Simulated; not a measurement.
All numbers below come from DFT PBE, scalar-relativistic, plane waves, PAW. Settings: cutoff 420 eV, Γ-centred meshes spaced at most about 0.3 Å⁻¹, and about 0.25 Å⁻¹ or finer for metals (2π included), Gaussian smearing. Spin is collinear in cells that carry moments; the others ran without spin or lost their moments.

Temperature and zero-point effects are left out.

Question: Which of these relaxed structures of TaO5 is the lowest in energy?
A.
(no moments)
```
CELL_PARAMETERS angstrom
3.49516 0.00000 0.00000
-1.74758 3.02690 0.00000
0.00000 0.00000 8.85906
ATOMIC_POSITIONS crystal
Ta 0.00000 0.00000 0.00000
O 0.00000 0.00000 0.20478
O 0.00000 0.00000 0.79522
O 0.50000 0.00000 0.50000
O 0.00000 0.50000 0.50000
O 0.50000 0.50000 0.50000
```

B.
(parallel moments up to 0.6 μB)
```
CELL_PARAMETERS angstrom
2.96690 0.00000 0.00000
-1.48345 2.56941 0.00000
0.00000 0.00000 10.93850
ATOMIC_POSITIONS crystal
Ta 0.66667 0.33333 0.00000
O 0.00000 0.00000 0.89156
O 0.00000 0.00000 0.10844
O 0.66667 0.33333 0.59123
O 0.00000 0.00000 0.50000
O 0.66667 0.33333 0.40877
```

C.
(no moments)
```
CELL_PARAMETERS angstrom
3.66377 0.00000 0.00000
-1.83189 3.17292 0.00000
0.00000 0.00000 5.24567
ATOMIC_POSITIONS crystal
Ta 0.00000 0.00000 0.00000
O 0.50000 0.00000 0.50000
O 0.50000 0.50000 0.50000
O 0.00000 0.50000 0.50000
O 0.33333 0.66667 0.00000
O 0.66667 0.33333 0.00000
```

Answer: B. The next of these, C, lies 23 meV/atom higher. Forms: B P-6m2; C P6/mmm; A P6/mmm. Counting O atoms around Ta (those within 1.25 times the shortest such distance or 1.15 times the sum of covalent radii, 1.27 where that leaves under three): B has Ta 6; C has Ta 6; A has Ta 2. All come from invented guesses.

For metals, differences of a few meV/atom aren't resolved. Weakly bound directions are ill-defined at this level, which has no dispersion term (P-6m2, P6/mmm at 10.2 Å³/atom, P6/mmm at 15.6 Å³/atom), and this can change margins and order among such cells. These runs have no spin–orbit coupling, which can matter for Ta. In P6/mmm at 10.2 Å³/atom, P6/mmm at 15.6 Å³/atom an odd number of electrons in the primitive cell allows no gap without spin; a larger cell or a magnetic state could open one. A magnetic state wasn't ruled out in cells without spin, among them P6/mmm at 10.2 Å³/atom, P6/mmm at 15.6 Å³/atom. Another magnetic order may lie lower. Cells relaxed within their symmetry can be saddle points. Some candidate types were left out of the draw beforehand, so a known form may be missing.
